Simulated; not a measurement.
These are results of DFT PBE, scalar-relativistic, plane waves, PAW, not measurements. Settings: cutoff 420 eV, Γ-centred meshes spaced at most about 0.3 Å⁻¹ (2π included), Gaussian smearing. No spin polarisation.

Temperature and zero-point effects are left out.

Compare these two cells of HfSn₃Se₈, each relaxed at this level.

A.

```
Hf Sn Se
1.0
     7.71333    0.00000    0.00000
    -3.85666    6.67994    0.00000
     0.00000    0.00000    6.98727
Hf Sn Se
1 3 8
Direct
  0.00000 0.00000 0.00000
  0.50000 0.50000 0.00000
  0.50000 0.00000 0.00000
  0.00000 0.50000 0.00000
  0.83607 0.67213 0.77103
  0.83607 0.16393 0.77103
  0.33333 0.66667 0.77364
  0.32787 0.16393 0.77103
  0.67213 0.83607 0.22897
  0.66667 0.33333 0.22636
  0.16393 0.83607 0.22897
  0.16393 0.32787 0.22897
```

B.

```
Hf Sn Se
1.0
     3.84656    0.00000    0.00000
    -1.92328    3.33122    0.00000
     0.00000    0.00000   28.02344
Hf Sn Se
1 3 8
Direct
  0.00000 0.00000 0.50000
  0.00000 0.00000 0.00000
  0.00000 0.00000 0.25003
  0.00000 0.00000 0.74997
  0.66667 0.33333 0.19281
  0.66667 0.33333 0.44490
  0.66667 0.33333 0.69275
  0.66667 0.33333 0.94278
  0.33333 0.66667 0.05722
  0.33333 0.66667 0.30725
  0.33333 0.66667 0.55510
  0.33333 0.66667 0.80719
```

Problem. Which placement of the atoms is lower in energy, and by how much?

Solution. B is lower, by 40 meV/atom. The two share one framework of sites and differ in which element sits where. A has Hf and Sn ordered on cadmium iodide sites, space group P-3m1 (No. 164), 30.0 Å³/atom and a gap of 0.27 eV on its mesh; B has Hf and Sn ordered on cadmium iodide sites, space group P-3m1 (No. 164), 29.9 Å³/atom and a gap of 0.45 eV. Counting Se atoms around Hf and Sn (those within 1.25 times the shortest such distance or 1.15 times the sum of covalent radii), A and B both have Hf 6, Sn 6. In A, around Hf lie 6 Se at 2.71 Å; Sn is surrounded by 6 Se at 2.73–2.76 Å; Se on a site of symmetry m is surrounded by 1 Hf at 2.71 Å and 2 Sn at 2.76 Å; 1 more site not described. In B, around Hf lie 6 Se at 2.70 Å; Sn on a site of symmetry -3m has 6 Se at 2.74 Å; around Se on its first site lie 3 Sn at 2.74 Å; 4 more sites not described. Both come from invented guesses. Shaken at random and relaxed again, A came back.

Weakly bound directions are ill-defined at this level, which has no dispersion term (P-3m1 at 30.0 Å³/atom, P-3m1 at 29.9 Å³/atom), and this can change margins and order among such cells. These runs have no spin–orbit coupling, which can matter for Hf. Kohn–Sham gaps at this level usually fall short of measured ones. Cells without such a test can be saddle points.
